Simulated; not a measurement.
A set of 12 reactions (hydrolysis), with CCSD(T)/CBS values in kJ/mol:

```csv
reaction,ΔE
`[NH2][Sc]([OH])[O][SiH3]` + H₂O → `[NH2][Sc]([OH])[OH]` + `O[SiH3]`,32.6
`[Cl][Y]([Cl])[Cl]` + H₂O → `[OH][Y]([Cl])[Cl]` + HCl,46.0
`CB[SiH](O)I` + H₂O → `CBO` + `O[SiH2]I`,-151.3
`N[SiH2]S[Si](N)(F)F` + H₂O → `N[Si](O)(F)F` + `N[SiH2]S`,-37.9
`C[CH2][Al]([OH])[SH]` + H₂O → `[OH][Al]([OH])[SH]` + `CC`,-139.8
`C[O][SnH]([CH3])[SeH]` + H₂O → `C[O][SnH]([CH3])[OH]` + H₂Se,66.1
`C=CCCCCCCCCCC` + H₂O → `CCCCCCCCO` + `C=CCC`,54.3
`CC[SiH2]PO` + H₂O → `O[SiH2]PO` + `CC`,-90.6
`C[CH]([AlH2])CCl` + H₂O → `C[CH]([AlH2])CO` + HCl,34.4
`[NH2][Sc]([NH2])[Cl]` + H₂O → `[NH2][Sc]([NH2])[OH]` + HCl,55.0
`CNBBr` + H₂O → `CNBO` + HBr,-22.4
`N[SiH2][SiH](F)S` + H₂O → `O[SiH](F)S` + `N[SiH3]`,-115.9
```

Gas-phase electronic energies from the program, PBE0-D4/def2-TZVP geometries. CCSD(T)/CBS adds triple-zeta CCSD(T) − MP2 to the extrapolated MP2 energy (def2 sets, frozen cores). This one scheme is used for every species. Functionals use def2-TZVPP. B3LYP here is the variant with VWN-RPA as its local correlation; programs differ in this. Elements past krypton have def2 core potentials. For Br, I, Sc, Se, Sn, Y outer-core shells are correlated without core-valence functions, which leaves a few kJ/mol of doubt a bond. Scalar relativity is left out up to krypton. One conformer a species, not always the lowest.

**Question.** Give the mean, mean absolute and largest difference (level minus CCSD(T)/CBS, kJ/mol) for: PBE-D4, r2SCAN-D4, PBE0-D4, B3LYP-D4, ωB97M-V, B2PLYP, PBE, PBE0, B3LYP, HF/def2-TZVPP, MP2/def2-TZVPP, SCS-MP2/def2-TZVPP, MP2/def2-QZVPP, MP2/CBS(def2). (Best estimate.)

**Answer.** Computed: 
```tsv
level	mean	mean absolute	largest
PBE-D4	2.7	7.8	24.0
r2SCAN-D4	-3.6	4.4	-10.9
PBE0-D4	2.4	5.6	15.3
B3LYP-D4	-4.4	4.9	-12.2
ωB97M-V	-5.2	5.2	-9.6
B2PLYP	-9.7	9.7	-20.1
PBE	-2.5	7.3	-25.4
PBE0	-2.4	5.1	-21.4
B3LYP	-12.5	12.5	-33.9
HF/def2-TZVPP	-17.4	20.8	-38.0
MP2/def2-TZVPP	-2.2	3.4	-9.0
SCS-MP2/def2-TZVPP	-7.0	7.0	-14.3
MP2/def2-QZVPP	0.2	3.4	8.0
MP2/CBS(def2)	2.1	3.7	9.4
```

The largest T1 diagnostic in the set is 0.016, for `[NH2][Sc]([OH])[OH]` (customary mark 0.02).

CCSD(T)/CBS is a level of theory with its own doubt, and the functionals carry their triple-zeta basis error, so these figures describe this set and don't rank the functionals.

Wall-clock times of runs on species here (2 to 36 atoms): PBE-D4/def2-TZVPP single point (34 runs), 0.25 to 39 s each on 2 to 11 threads, plus one NVIDIA H100 GPU for 7 of the runs; r2SCAN-D4/def2-TZVPP single point (34 runs), 0.45 to 29 s each on 2 to 11 threads, plus one NVIDIA H100 GPU for 7 of the runs; MP2/def2-QZVPP single point (26 runs), 3.4 to 47 s each on 2 to 11 threads, plus one NVIDIA H100 GPU for 7 of the runs; PBE0-D4/def2-TZVP vibrational analysis (22 runs), 0.8 s to 2.2 min each on 2 to 4 threads, plus one NVIDIA H100 GPU for 2 of the runs. They ran on various AMD EPYC, Arm Neoverse and Intel Xeon processors (where recorded). Some hosts and some GPUs were shared, so the times are rough. The program was a development build.
